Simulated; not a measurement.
What a trial cell of HoCoN2 relaxes into

The calculation used DFT PBE, scalar-relativistic, plane waves, PAW, and for the lanthanide a 4f-in-core norm-conserving potential. Cutoff 690 eV, Gaussian smearing, Γ-centred meshes. Cell and atoms relax first on a coarse mesh, the cell is then made exact in the group found at 0.06 to 0.08 Å, and last on a converged mesh; the steps can't lower the symmetry of their start. Collinear spin, starting moments Co 3.0 μB.

A trial structure of HoCoN2 was built thus: species swapped into a database cell of SrFeO2 (P4/mmm, No. 123), with Ho on the Sr sites, Co on the Fe sites and N on the O sites. Lengths were set from tabulated atomic sizes, so they are only a guess.

```yaml
crystal:
  lattice:
    - [3.89821, 0.00000, 0.00000]
    - [0.00000, 3.89821, 0.00000]
    - [0.00000, 0.00000, 3.39396]
  atoms:
    - { symbol: Ho, position: [0.50000, 0.50000, 0.50000] }
    - { symbol: Co, position: [0.00000, 0.00000, 0.00000] }
    - { symbol: N, position: [0.50000, 0.00000, 0.00000] }
    - { symbol: N, position: [0.00000, 0.50000, 0.00000] }
```

Formation energies are uncorrected and refer to the elements' standard structures at the same level (N₂ as a molecule).

Problem. Where does the relaxation end?

Solution. The symmetry stays P4/mmm (No. 123). The volume per atom shrinks by 11.6 %, from 12.9 to 11.4 Å³. The shortest distance goes from 1.95 Å (Co–N) to 1.87 Å (Co–N). Conventional cell: a = 3.739 Å, c = 3.263 Å. Ho has 8 N at 2.48 Å and 8 Co at 3.11 Å; around Co lie 4 N at 1.87 Å and 8 Ho at 3.11 Å; N has 2 Co at 1.87 Å and 4 Ho at 2.48 Å.

```cif
data_structure
_symmetry_space_group_name_H-M 'P4/mmm'
_symmetry_Int_Tables_number 123
_cell_length_a 3.7387
_cell_length_b 3.7387
_cell_length_c 3.2629
_cell_angle_alpha 90.000
_cell_angle_beta 90.000
_cell_angle_gamma 90.000
_cell_volume 45.61
loop_
_atom_site_label
_atom_site_type_symbol
_atom_site_symmetry_multiplicity
_atom_site_Wyckoff_symbol
_atom_site_fract_x
_atom_site_fract_y
_atom_site_fract_z
_atom_site_occupancy
Ho1 Ho 1 d 0.50000 0.50000 0.50000 1
Co1 Co 1 a 0.00000 0.00000 0.00000 1
N1 N 2 f 0.50000 0.00000 0.00000 1
```

Problem. Give its energy and gap.

Solution. The formation energy is −0.68 eV/atom, the gap on the 10×10×12 mesh of the 4-atom cell is 0 eV (a metal) and the net moment per atom is 0.45 μB. The moment by site is Co 1.2; N 0.2 (×2) μB.

A negative formation energy is needed for stability but isn't enough: competing phases decide.

The last run used collinear spin and Gaussian smearing of 0.10 eV. Another magnetic order may lie lower. A structure relaxed within its symmetry needn't be a true minimum.

The lanthanide is trivalent by construction, without f bands, f moments or other valences. The reference runs of the other elements, and any phases without the lanthanide, used 420 eV, which shifts energies against them by under 10 meV/atom. The lanthanide's reference is the lowest of its hcp, dhcp and fcc cells. Site moments count only spheres around the atoms; the net moment includes the space between them.

Of two of the runs behind this (PBE cell relaxation; inputs of 4 atoms), the shorter needed 45 s of wall time and the longer 3.5 min, on one thread of Arm Neoverse V1. Launch command: `dft run input.yaml --threads 1 --pin off --max-ram 2816MiB --backend cpu --events-out ev --progress --plain --runs-dir out`. The hosts were shared, and the program was a development build.
